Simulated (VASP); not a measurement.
Here is a VASP 6.6.1 calculation.

The input POSCAR:

```
LiTiO2
1.0
    2.8825917500      0.0000000000      0.0000000000
   -1.4412953700      2.4963972200      0.0000000000
   -1.4412953700      0.8321327500      4.7744496000
O Ti Li
2 1 1
Direct
    0.2417000000      0.7583000000      0.7251000000
    0.7583000000      0.2417000000      0.2749000000
    0.5000000000      0.5000000000      0.5000000000
    0.0000000000      0.0000000000      0.0000000000
```

The input INCAR.step1:

```
PREC     = Accurate       # precision mode
ENCUT    = 520            # plane-wave cutoff, eV
ISMEAR   = 1              # smearing method
SIGMA    = 0.0629         # smearing width, eV
LREAL    = F              # projectors in reciprocal space
LASPH    = T              # aspherical terms in the spheres
NELM     = 100            # most SCF steps
NBANDS   = 22             # bands
GGA      = PE             # functional
ALGO     = Normal         # electronic algorithm
EDIFF    = 1E-4           # SCF threshold, eV
LWAVE    = T              # write WAVECAR
LCHARG   = F              # write CHGCAR
```

INCAR.step2

```
PREC     = Accurate       # precision mode
ENCUT    = 520            # plane-wave cutoff, eV
EDIFF    = 1E-7           # SCF threshold, eV
ISMEAR   = 1              # smearing method
SIGMA    = 0.0629         # smearing width, eV
LREAL    = F              # projectors in reciprocal space
LASPH    = T              # aspherical terms in the spheres
NELM     = 100            # most SCF steps
ALGO     = Normal         # electronic algorithm
ISIF     = 2              # what is computed and relaxed
LWAVE    = F              # write WAVECAR
LCHARG   = F              # write CHGCAR
METAGGA  = R2SCAN         # meta-GGA
LMIXTAU  = T            
NBANDS   = 22             # bands
ISTART   = 1
```

Contents of KPOINTS:

```
Automatic mesh
0
Gamma
  10 10 10
```

Potentials or basis: VASP PAW PBE potentials, release 64 (O, Ti_sv, Li_sv).

Launch:

```sh
$ cat potpaw_PBE.64/O/POTCAR potpaw_PBE.64/Ti_sv/POTCAR potpaw_PBE.64/Li_sv/POTCAR > POTCAR
$ cp INCAR.step1 INCAR
$ mpirun -np 1 vasp_std > vasp.out
$ cp INCAR.step2 INCAR
$ mpirun -np 1 vasp_std > vasp.out
```

**Question.** Predict the largest force.

**Answer.** 2.380 eV/Å.

**Question.** Estimate the band gap on the k mesh.

**Answer.** None (metal or under the smearing width).

Forces on the atoms (eV/Å):
```
O    0.000  0.000  2.380
O    0.000  0.000 -2.380
Ti   0.000  0.000  0.000
Li   0.000  0.000  0.000
```

Caveat: the PAW data sets were made with another functional, which shifts forces and pressure a little; an odd number of electrons without spin polarisation forces a metal; a magnetic or distorted state may lie lower; semilocal functionals often make such compounds metallic where correlation or magnetic order opens a gap, which also shifts bond lengths.

The r2SCAN single point behind this (4 atoms in its input) needed 6.1 min (wall time) on one MPI rank of AMD EPYC 7R13 (Zen 3). The host was shared, so the time is rough.
